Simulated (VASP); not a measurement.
Here is a VASP 6.6.1 calculation.

File INCAR:

```
SYSTEM = GaP
ALGO     = Fast           ! electronic algorithm
DIPOL    = 0.5 0.5 0.380
EDIFF    = 1E-7           ! SCF threshold, eV
ENCUT    = 520            ! plane-wave cutoff, eV
GGA      = PE             ! functional
IDIPOL   = 3            
ISIF     = 2              ! what is computed and relaxed
ISMEAR   = 0              ! smearing method
IVDW     = 12             ! dispersion correction
LASPH    = .True.         ! aspherical terms in the spheres
LCHARG   = .False.        ! write CHGCAR
LDIPOL   = .True.       
LREAL    = .False.        ! projectors in reciprocal space
LWAVE    = .False.        ! write WAVECAR
NBANDS   = 26             ! bands
NELM     = 100            ! most SCF steps
PREC     = Accurate       ! precision mode
SIGMA    = 0.05           ! smearing width, eV
```

KPOINTS

```
k-points
0
Gamma
  9 9 1
  0 0 0
```

The input POSCAR:

```
GaP
1.0
    3.8810979809      0.0000000000      0.0000000000
   -1.9405489905      3.3611294461      0.0000000000
    0.0000000000      0.0000000000     18.2908084212
Ga P
2 2
Direct
    0.3333333333      0.6666666667      0.2676428563
    0.8333333333      1.0000000000      0.5139635277
    0.6666666667      0.3333333333      0.2460252109
    0.5000000000      1.3333333333      0.4923458823
```

Potentials or basis: VASP PAW PBE potentials, release 64 (Ga_d, P).

The run is started by

```sh
$ cat potpaw_PBE.64/Ga_d/POTCAR potpaw_PBE.64/P/POTCAR > POTCAR
$ mpirun -np 1 vasp_std > vasp.out
```

(1) Estimate the dispersion energy per atom.

(2) Predict the largest force.

(3) What does it give for the band gap on the k mesh?

Results:

(1) -0.165 eV.

(2) 0.063 eV/Å.

(3) 0.96 eV, indirect (least direct gap 1.35 eV).

The PBE+D3(BJ) single point behind this (4 atoms in its input) took 17 min of wall time on one MPI rank of Intel Xeon Platinum 8375C (Ice Lake). The host was shared with other jobs, which can slow a run.
